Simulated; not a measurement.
**The Be–Bi system**

Theory: DFT PBE, scalar-relativistic, plane waves, PAW. All cells share a 420 eV cutoff and Γ-centred k meshes spaced at most about 0.3 Å⁻¹ (about 0.25 or finer for metals, 2π included). No spin polarisation.

Energies over the elements count from the elements' standard structures at the same level, with no fitted energy shifts.

Temperature and zero-point effects are left out. These runs have no spin–orbit coupling, which can matter for Bi.

Database cells and invented structures were relaxed alike (other known phases may be missing); the table has the lowest at each composition.

| phase | lowest structure | reached from | V (Å³/atom) | ΔE_f (eV/atom) | above hull (eV/atom) | gap on mesh (eV) |
| --- | --- | --- | --- | --- | --- | --- |
| Be3Bi | P6_3/m (No. 176) | LaBr3 type (P6_3/m) | 15.2 | 0.502 | 0.502 | 0.00 |
| Be2Bi | R3m (No. 160) | a relaxed cell, shaken at random and relaxed again | 18.2 | 0.370 | 0.370 | 0.00 |
| Be3Bi2 | P-3m1 (No. 164) | random cell | 20.0 | 0.532 | 0.532 | 0.00 |
| BeBi | Pm-3m (No. 221) | caesium chloride type (Pm-3m) | 20.8 | 0.810 | 0.810 | 0.00 |
| BeBi2 | P-3m1 (No. 164) | YCd2 type (P-3m1) | 25.2 | 0.319 | 0.319 | 0.00 |
| BeBi3 | P6_3/mmc (No. 194) | Na3As type (P6_3/mmc) | 27.6 | 0.456 | 0.456 | 0.00 |

No compound lies below the elements; the nearest is BeBi2 at 0.319 eV/atom.

BeBi2 in this cell would release 0.32 eV/atom by parting into 33.3 % Be + 66.7 % Bi (shares of atoms). Be2Bi in this cell would release 0.37 eV/atom by parting into 66.7 % Be + 33.3 % Bi (shares of atoms). BeBi3 in this cell would release 0.46 eV/atom by parting into 25.0 % Be + 75.0 % Bi (shares of atoms). Some types were kept out of the candidates beforehand, so the set may lack a known form.
